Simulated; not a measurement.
## BeZn5Te6 (P-4m2)

Method: DFT PBE, scalar-relativistic, plane waves, PAW.

Cutoff 420 eV; k points 6×6×2 on the computed 12-atom cell (Γ-centred); Gaussian smearing, width 0.02 eV; no spin polarisation.

The structure is relaxed at this level of theory with its symmetry kept, and needn't be the ground state of this composition.

Space group P-4m2 (No. 115), tetragonal, a = 4.303 Å, c = 18.343 Å. Around Be lie 4 Te at 2.52 Å; around Zn on a site of symmetry 2mm lie 4 Te at 2.66–2.67 Å; Zn on a second site of symmetry 2mm has 4 Te at 2.66 Å; around Zn on a site of symmetry -4m2 lie 4 Te at 2.66 Å; Te on its first site is surrounded by 2 Be at 2.52 Å and 2 Zn at 2.67 Å; Te on its second site is surrounded by 4 Zn at 2.66 Å; 1 more site not described.

* Volume per atom: 28.31 Å³
* Formation energy from the elements' standard states (uncorrected): -0.436 eV/atom
* Kohn–Sham band gap: 1.35 eV, direct at Γ
* Orbital (Löwdin) character of the top 1 eV of the valence band: Te 5p 91 %, unprojected 5 %
* Orbital (Löwdin) character of the lowest 1 eV of the conduction band: Zn 4s 40 %, Te 5p 25 %, Te 5s 8 %, unprojected 25 %
* Electron masses at the edge by direction of the standard setting (m_e; one valley, along these axes only; no spin-orbit coupling): x: 0.098; y: 0.098; z: 0.11
* Hole masses at the edge by direction of the standard setting (m_e; one valley, along these axes only; no spin-orbit coupling): x: 2.9, 0.084; y: 2.9, 0.084; z: 0.48, 0.48

Spin-orbit coupling is left out, which matters for the bands of heavy elements.

The cell was found from a structure generator's guess, not taken from experiment. Kohn–Sham gaps at this level usually fall short of measured ones. Löwdin shares on free-atom orbitals overweight diffuse shells in the empty bands.

Wall-clock times with 12 atoms in the input, where recorded: PBE cell relaxation, 2.2 min; PBE single point, 2.9 min. They ran on one thread of AMD EPYC 9R45 (Zen 5). Launch command: `dft run input.yaml --threads 1 --pin off --max-ram 2560MiB --backend cpu --events-out ev --progress --plain --runs-dir out`. This isn't a like-for-like benchmark. The hosts were shared, so the times are rough. The program was a development build.
